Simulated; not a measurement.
**Trial structures of SiB5: starts and ends**

Theory: DFT PBE, scalar-relativistic, plane waves, PAW. All cells share a 420 eV cutoff and Γ-centred k meshes spaced at most about 0.3 Å⁻¹ (about 0.25 or finer for metals, 2π included). No spin polarisation in the final relaxations.

Each guess was relaxed in cell and atoms at zero pressure, within the symmetry of its start. All energies are static (0 K, no zero-point motion). Coordination counts B atoms around Si (those within 1.25 times the shortest such distance or 1.15 times the sum of covalent radii; the shortest distance is added where it is long for a bond).

```
guess    made from  start group  V start (Å³/atom)       end group  V end (Å³/atom)  coordination at the end  gap on mesh (eV)  E over the lowest end (meV/atom)
    1   Li5Mg type        P-6m2               12.0           P-6m2              7.8                     Si 8                 0                                 0
    2   TmCu5 type        F-43m                8.4           F-43m              7.1         Si 16 from 2.3 Å                 0                              1020
    3   Ca5Mg type        P-62m               12.0               ?                ?                        ?                 ?                                 ?
    4   NdNi5 type       P6/mmm                9.6  P6/mmm (CaCu5)              7.8         Si 18 from 2.5 Å                 0                               761
    5  random cell       P6/mmm               10.5          P6/mmm              9.8                     Si 2                 0                               945
```

Guess 3 as it starts:

```
CELL_PARAMETERS angstrom
4.44966 0.00000 0.00000
-2.22483 3.85352 0.00000
0.00000 0.00000 4.18271
ATOMIC_POSITIONS crystal
Si 0.00000 0.00000 0.00000
B 0.67811 0.00000 0.50000
B 0.32189 0.32189 0.50000
B 0.00000 0.67811 0.50000
B 0.66667 0.33333 0.00000
B 0.33333 0.66667 0.00000
```

**Question.** Fill in the missing row: what does this guess relax into, and where does it rank?

**Answer.** It ends in space group P-62m (No. 189), with a = 3.444 Å, c = 4.665 Å, 8.0 Å³/atom and no gap. It lies 0.95 eV/atom over the lowest end, within the noise of guess 5 and below guess 2. Counting B atoms around Si, this end has Si 6 and the lowest (guess 1) has Si 8. This end and the lowest (guess 1) both hold B–B nets.

```cif
data_structure
_symmetry_space_group_name_H-M 'P-62m'
_symmetry_Int_Tables_number 189
_cell_length_a 3.4437
_cell_length_b 3.4437
_cell_length_c 4.6653
_cell_angle_alpha 90.000
_cell_angle_beta 90.000
_cell_angle_gamma 120.000
_cell_volume 47.92
loop_
_atom_site_label
_atom_site_type_symbol
_atom_site_symmetry_multiplicity
_atom_site_Wyckoff_symbol
_atom_site_fract_x
_atom_site_fract_y
_atom_site_fract_z
_atom_site_occupancy
Si1 Si 1 a 0.00000 0.00000 0.00000 1
B1 B 3 g 0.68465 0.00000 0.50000 1
B2 B 2 c 0.66667 0.33333 0.00000 1
```

Formation energies are uncorrected and refer to the elements' standard structures at the same level.

**Question.** Is the lowest end bound against the elements?

**Answer.** No: its formation energy is +0.45 eV/atom. It can't be a ground state, since the elements alone are lower.

For metals, differences of a few meV/atom aren't resolved. Weakly bound directions are ill-defined at this level, which has no dispersion term (P6/mmm at 9.8 Å³/atom, P-62m), and this can change margins and order among such cells. A magnetic state wasn't ruled out in cells without spin, among them P-6m2, P6/mmm at 7.8 Å³/atom, P6/mmm at 9.8 Å³/atom, P-62m, F-43m. Cells relaxed within their symmetry can be saddle points. A lower structure may well exist outside this small set. Some structure types and database cells were kept out of the candidates from the start, so a known form may be missing.

Time and hardware: 5 of the runs behind this (PBE cell relaxation; inputs of 6 atoms) took 30 s to 1.7 min of wall time each (median 30 s), on one thread of Arm Neoverse V2. Launch command: `dft run input.yaml --threads 1 --pin off --max-ram 2560MiB --backend cpu --events-out ev --progress --plain --runs-dir out`. The hosts were shared with other jobs. The program was a development build.
